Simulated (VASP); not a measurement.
# Pd: molecular dynamics with a thermostat, by thermostat

Pd, Fm-3m (no. 225), 12 atoms in the cell. PBE, molecular dynamics; PAW potentials Pd (PBE set).

| Thermostat | Mean temperature (K) | Rise of the mean potential energy above the start (meV/atom) | Electronic steps per ionic step after the first |
|---|---|---|---|
| none (NVE) | 584 | 74.0 | 4.1 |
| velocity scaling every 10 steps | 1226 | 155.6 | 4.8 |
| Nose-Hoover, SMASS 1 | 1189 | 153.4 | 4.7 |
| Nose-Hoover, SMASS 0.1 | 1198 | 165.5 | 4.8 |
| Andersen, probability 0.01 | 851 | 103.1 | 4.7 |
| Andersen, probability 0.5 | 967 | 172.8 | 11.5 |
| Langevin, friction 10/ps | 1107 | 143.9 | 8.8 |
| Langevin, friction 1/ps | 841 | 87.0 | 5.7 |
| Nose-Hoover chain of 1, period 40 steps | 1534 | 230.8 | 4.6 |
| Nose-Hoover chain of 3, period 40 steps | 997 | 135.8 | 4.3 |
| CSVR, period 5 steps | 1233 | 150.0 | 4.9 |

Limits: rows 1, 3, 4, 5, 6, 7, 8, 9, 10, 11: 572 fs of 12 atoms are too short for converged averages; the cell is only 4.5 Å across, so each atom moves in step with near copies of itself; row 2: 560 fs of 12 atoms are too short for converged averages; row 6: redrawing many velocities at each step lowers the printed temperature under the true one.

## Input of the first row

INCAR:
```
SYSTEM = Pd
GGA = PE
PREC = Normal
ENCUT = 250
EDIFF = 1E-5
NELMIN = 4
NELM = 60
ALGO = Fast
LREAL = Auto
LASPH = .TRUE.
ISMEAR = -1
SIGMA = 0.103
ISYM = 0
LWAVE = .FALSE.
LCHARG = .FALSE.
IBRION = 0
NSW = 143
POTIM = 4.0
TEBEG = 1200
TEEND = 1200
ISIF = 2
RANDOM_SEED = 388088 0 0
MDALGO = 1
ANDERSEN_PROB = 0.0
KPAR = 8
```

KPOINTS:
```
k-points
0
Gamma
  3 3 2
```

POSCAR:
```
Pd
1.0
    0.0000000000      3.8930000000      3.8930000000
    3.8930000000      0.0000000000      3.8930000000
    5.8395000000      5.8395000000      0.0000000000
Pd
12
Direct
    0.0000000000      0.0000000000      0.0000000000
    0.0000000000      0.0000000000      0.3333333333
    0.0000000000      0.0000000000      0.6666666667
    0.0000000000      0.5000000000      0.0000000000
    0.0000000000      0.5000000000      0.3333333333
    0.0000000000      0.5000000000      0.6666666667
    0.5000000000      0.0000000000      0.0000000000
    0.5000000000      0.0000000000      0.3333333333
    0.5000000000      0.0000000000      0.6666666667
    0.5000000000      0.5000000000      0.0000000000
    0.5000000000      0.5000000000      0.3333333333
    0.5000000000      0.5000000000      0.6666666667
```

Commands:
```
cat potpaw_PBE.64/Pd/POTCAR > POTCAR
mpirun -np 8 vasp_std > vasp.out
```

Changes of the last row against the first:
```
- MDALGO = 1
- ANDERSEN_PROB = 0.0
+ MDALGO = 5
+ CSVR_PERIOD = 5
```

VASP 6.6.1 took 566 s on 8 cores (Intel Xeon Platinum 8488C (Sapphire Rapids)), a shared host.
